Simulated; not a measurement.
Cd2SeS, ordered on the zincblende lattice (R3m) with 4 atoms a cell, relaxed with r2SCAN, was run under altered settings. All numbers are computed, without spin polarisation but where a row says otherwise.

```
S Se Cd
1.0
     2.12259    1.22548    6.94238
    -2.12259    1.22548    6.94238
     0.00000   -2.45095    6.94238
S Se Cd
1 1 2
Direct
  0.99932 0.99932 0.99932
  0.50086 0.50086 0.50086
  0.62838 0.62838 0.62838
  0.12144 0.12144 0.12144
```

The base run's other keys:
```yaml
kpoints:
  mp_grid: { grid: [6, 6, 6] }
hamiltonian:
  xc: r2scan
scf:
  occupations: { method: fixed }
  n_extra_bands: 5
```

It takes 7 iterations with 2755 plane waves at 500 eV and 32 k points, and leaves a mean stress of -0.03 GPa. The gap over this mesh is 1.139 eV. It ran on 4 threads of Arm Neoverse V1, with other jobs on the host.

Outcomes, with energy and stress as changes against the base:
```tsv
setting	outcome	ΔF (meV/atom)	Δ mean stress (GPa)	gap on the mesh (eV)	iterations	wall time
scf.occupations: cold 0.05	converged	0.0	0.00	1.139	7	8.4 s
scf.max_iter: 1	not converged	–	–	–	1	3.5 s
kpoints.mp_grid.grid: [8, 8, 1]	converged, warned	+2.2	-0.08	1.143	8	6 s
basis.ecutrho_ratio: 8	converged	0.0	0.00	1.139	7	8.8 s
scf.n_extra_bands: 5000	refused	–	–	–	–	0.12 s
scf.mixing.beta: 1.0	converged	0.0	0.00	1.139	7	8.3 s
basis.ecutwfc: 500	converged	0.0	0.00	1.139	7	8.3 s
scf.mixing.preconditioner: resta	converged	0.0	0.00	1.139	7	8.3 s
kpoints.mp_grid.grid: [1, 1, 8]	converged, warned	+774	+5.69	0.964	9	3 s
scf.occupations: gaussian 1.5	converged	-20	+0.44	–	8	8.6 s
hamiltonian.xc: hse6	refused	–	–	–	–	0.01 s
hamiltonian.xc: pw91	refused	–	–	–	–	0.01 s
```
A dash marks a value that wasn't obtained or can't be compared. Stress is positive in compression. Its mean hides that meshes of lower symmetry stress the axes unequally. The base took 8.3 s.

- scf.max_iter: 1. No converged result was reached. It stopped after 1 iteration; the base needs 7. Nothing that it printed is a property of the solid. Error: did not converge after 1 iteration: tau_residual = 3.08e-2 (threshold 1.00e-7), under the density mixer `msr1`, which `scf.mixing.algorithm: auto` chose by the deck's other keys (type `scf.mixing.algorithm: msr1` to keep it) […]
- kpoints.mp_grid.grid: [8, 8, 1]. The free energy moves by +2.2 meV an atom, the mean stress by -0.08 GPa (single components by up to 1.2) and the gap on the mesh by +0.004 eV (to 1.143). The mesh breaks the crystal's symmetry, so the stress, and any force that symmetry no longer fixes, lose it too. The mesh is too coarse. Warned: symmetry narrowed by mesh.
- scf.n_extra_bands: 5000. The program doesn't start. Error: inconsistent input (scf.n_extra_bands, basis.ecutwfc, kpoints): n_bands = 5031 exceeds the smallest per-k basis n_pw = 2738 (k-point 15, counted from 0 among those solved) — raise basis.ecutwfc or lower scf.n_extra_bands
- kpoints.mp_grid.grid: [1, 1, 8]. The free energy moves by +774 meV an atom, the mean stress by +5.69 GPa (single components by up to 12.0) and the gap on the mesh by -0.175 eV (to 0.964). The mesh breaks the crystal's symmetry, so the stress, and any force that symmetry no longer fixes, lose it too. The mesh is too coarse. Warned: symmetry narrowed by mesh.
- scf.occupations: gaussian 1.5. The free energy moves by -20 meV an atom, the mean stress by +0.44 GPa and the gap on the mesh by +0.047 eV (to 1.186). The term −TS is -95 meV an atom. A width of 1.5 eV moves electrons across a gap of 1.14 eV: this is no longer the ground state.
- hamiltonian.xc: hse6. The program doesn't start. Error: YAML parse error: line 14 column 7: hamiltonian.xc: unknown variant `hse6`, expected one of […]
- hamiltonian.xc: pw91. The input is refused before any iteration. Error: YAML parse error: line 14 column 7: hamiltonian.xc: unknown variant `pw91`, expected one of […]

Within 1 meV an atom, 0.1 GPa and 0.005 eV of the base stay: scf.occupations: cold 0.05; basis.ecutrho_ratio: 8; scf.mixing.beta: 1.0; basis.ecutwfc: 500; scf.mixing.preconditioner: resta.

The runs are scalar-relativistic, without spin-orbit coupling.
